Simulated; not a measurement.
**A bilayer of two SnS₂ sheets: two sheets slid over each other**

Method: DFT PBE+D3(BJ), scalar-relativistic, plane waves, PAW.

## (1) The starting structure

It takes space group P6_3mc (No. 186, hexagonal). Conventional cell: a = 3.669 Å, b = 3.669 Å, c = 11.652 Å, α = 90.00°, β = 90.00°, γ = 120.00°. Sn (site symmetry 3m) is surrounded by 6 S at 2.58 Å. Around S (site symmetry 3m) lie 3 Sn at 2.58 Å.

Coordinates:

```
CELL_PARAMETERS angstrom
3.66860 0.00000 0.00000
-1.83430 3.17710 0.00000
0.00000 0.00000 11.65235
ATOMIC_POSITIONS crystal
Sn 0.33333 0.66667 0.62508
Sn 0.66667 0.33333 0.12508
S 0.66667 0.33333 0.75188
S 0.33333 0.66667 0.25188
S 0.00000 0.00000 0.99804
S 0.00000 0.00000 0.49804
```

It goes back to a database entry, which need not be the stable form.

This cell was relaxed beforehand with the same method: volume 22.64 Å³/atom, gap on the mesh 1.14 eV.

## (3) Plan of the scan

Atoms count from 1 in the order of the input.

The upper layer of a bilayer is slid over the lower one; relaxed at each slide: nothing; the origin of the map has S4 above S3; the distance between the facing planes is held at 3.54 Å.

First coordinate, slide of the upper layer along the first cell vector, from S4 above S3: 6 values from 0.000 to 0.833, periodic. Second coordinate, slide of the upper layer along the second cell vector, from S4 above S3: 6 values from 0.000 to 0.833, periodic.

Nothing else is relaxed. Points are written as (first, second).

The two vectors of the plane (Å): (3.665, 0.000, 0.000); (-1.832, 3.174, 0.000).

(The set-up runs are not shown.)

## (4) Point (0/6, 0/6) of the map's two axes

Input file input.yaml:

```yaml
crystal:
  lattice:
    - [3.6646491387, 0.0, 0.0]
    - [-1.8323245694, 3.1736792501, 0.0]
    - [0.0, 0.0, 23.4365428996]
  atoms:
    - { symbol: S, position: [0.0, 0.0, 0.1920078409] }
    - { symbol: Sn, position: [0.3333333333, 0.6666666667, 0.2553340252] }
    - { symbol: S, position: [0.6666666667, 0.3333333333, 0.3186592614] }
    - { symbol: S, position: [0.6666666667, 0.3333333333, 0.4697054295] }
    - { symbol: Sn, position: [1.0, 1.0, 0.5330316139] }
    - { symbol: S, position: [1.3333333333, 0.6666666667, 0.59635685] }
basis:
  ecutwfc: 420
kpoints:
  mp_grid: { grid: [9, 9, 1] }
hamiltonian:
  xc: pbe
  dispersion: d3bj
scf:
  occupations: { method: gaussian, width: 0.05 }
output:
  forces: true
  eigenvalues: true
efield:
  axis: 3
  dipole_correction: true
  ramp_width: 0.04
```

Run with:

```
dft run input.yaml --threads 4 --pin off --max-ram 12288MiB --backend cpu --events-out ev --progress --plain --runs-dir out
```

**Question.** How long does this run take on 4 threads of Arm Neoverse V1, shared host, and how much memory does it need?

About 3.4 s, with a peak of 0.57 GiB.
